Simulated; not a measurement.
A relaxation computed with an electronic-structure code, from input to last step.

```yaml
crystal:
  lattice:
    - [0.0, 2.7253419737, 2.7253419737]
    - [2.7253419737, 0.0, 2.7253419737]
    - [2.7253419737, 2.7253419737, 0.0]
  atoms:
    - { symbol: B, position: [0.5, 0.5, 0.5] }
    - { symbol: B, position: [0.25, 0.25, 0.25] }
    - { symbol: B, position: [0.75, 0.75, 0.75] }
    - { symbol: W, position: [0.0, 0.0, 0.0] }
basis:
  ecutwfc: 500
kpoints:
  mp_grid: { grid: [6, 6, 6] }
hamiltonian:
  xc: r2scan
scf:
  occupations: { method: gaussian, width: 0.1 }
  lower_state_search: "off"
output:
  forces: true
  stress: true
  eigenvalues: true
relax:
  adjacent_minimum: "off"
  f_tol: 0.04
  max_steps: 70
  cell: { stress_tol: 0.4 }
```

```bash
dft run input.yaml --threads 1 --pin off --max-ram 2560MiB --backend cpu --events-out ev --progress --plain --runs-dir out
```

Computed with an electronic-structure code, DFT r2SCAN, scalar-relativistic, plane waves, PAW.

Of 5 frames 5 are shown, positions in Å and forces in eV/Å; the SCF threshold varies from step to step. Steps run on the plane waves of an earlier cell, with a Pulay correction in the pressure. The basis is chosen afresh for the last frame, the zero of the energies, and at times for earlier ones too; energy and pressure step there, also at an unchanged geometry.

```xyz
4
Lattice="0.0000 2.7253 2.7253 2.7253 0.0000 2.7253 2.7253 2.7253 0.0000" Properties=species:S:1:pos:R:3:forces:R:3 pbc="T T T" step=1 free_energy_over_end_meV_per_atom=92.08 pressure_GPa=-22.23
B     2.7253    2.7253    2.7253    0.0000    0.0000    0.0000
B     1.3627    1.3627    1.3627    0.0000    0.0000    0.0000
B     4.0880    4.0880    4.0880    0.0000    0.0000    0.0000
W     0.0000    0.0000    0.0000    0.0000    0.0000    0.0000
4
Lattice="0.0000 2.5896 2.5896 2.5896 0.0000 2.5896 2.5896 2.5896 0.0000" Properties=species:S:1:pos:R:3:forces:R:3 pbc="T T T" step=2 free_energy_over_end_meV_per_atom=4.31 pressure_GPa=6.65
B     2.5896    2.5896    2.5896    0.0000    0.0000    0.0000
B     1.2948    1.2948    1.2948    0.0000    0.0000    0.0000
B     3.8845    3.8845    3.8845    0.0000    0.0000    0.0000
W     0.0000    0.0000    0.0000    0.0000    0.0000    0.0000
4
Lattice="0.0000 2.6185 2.6185 2.6185 0.0000 2.6185 2.6185 2.6185 0.0000" Properties=species:S:1:pos:R:3:forces:R:3 pbc="T T T" step=3 free_energy_over_end_meV_per_atom=-0.06 pressure_GPa=-1.48
B     2.6185    2.6185    2.6185    0.0000    0.0000    0.0000
B     1.3093    1.3093    1.3093    0.0000    0.0000    0.0000
B     3.9278    3.9278    3.9278    0.0000    0.0000    0.0000
W     0.0000    0.0000    0.0000    0.0000    0.0000    0.0000
4
Lattice="0.0000 2.6132 2.6132 2.6132 0.0000 2.6132 2.6132 2.6132 0.0000" Properties=species:S:1:pos:R:3:forces:R:3 pbc="T T T" step=4 free_energy_over_end_meV_per_atom=-0.35 pressure_GPa=-0.08
B     2.6132    2.6132    2.6132    0.0000    0.0000    0.0000
B     1.3066    1.3066    1.3066    0.0000    0.0000    0.0000
B     3.9197    3.9197    3.9197    0.0000    0.0000    0.0000
W     0.0000    0.0000    0.0000    0.0000    0.0000    0.0000
4
Lattice="0.0000 2.6132 2.6132 2.6132 0.0000 2.6132 2.6132 2.6132 0.0000" Properties=species:S:1:pos:R:3:forces:R:3 pbc="T T T" step=5 free_energy_over_end_meV_per_atom=0.00 pressure_GPa=-0.11
B     2.6132    2.6132    2.6132    0.0000    0.0000    0.0000
B     1.3066    1.3066    1.3066    0.0000    0.0000    0.0000
B     3.9197    3.9197    3.9197    0.0000    0.0000    0.0000
W     0.0000    0.0000    0.0000    0.0000    0.0000    0.0000
```

The start puts this composition into another compound's structure type, which needn't suit it. At the end the space group is Fm-3m (tolerance 0.05 Å).

Time: 9.8 s on 1 thread of Arm Neoverse V2, on a shared host, peak memory 0.41 GiB.

The k mesh is coarse. Spin–orbit coupling is left out, which can shift energies with elements as heavy as these.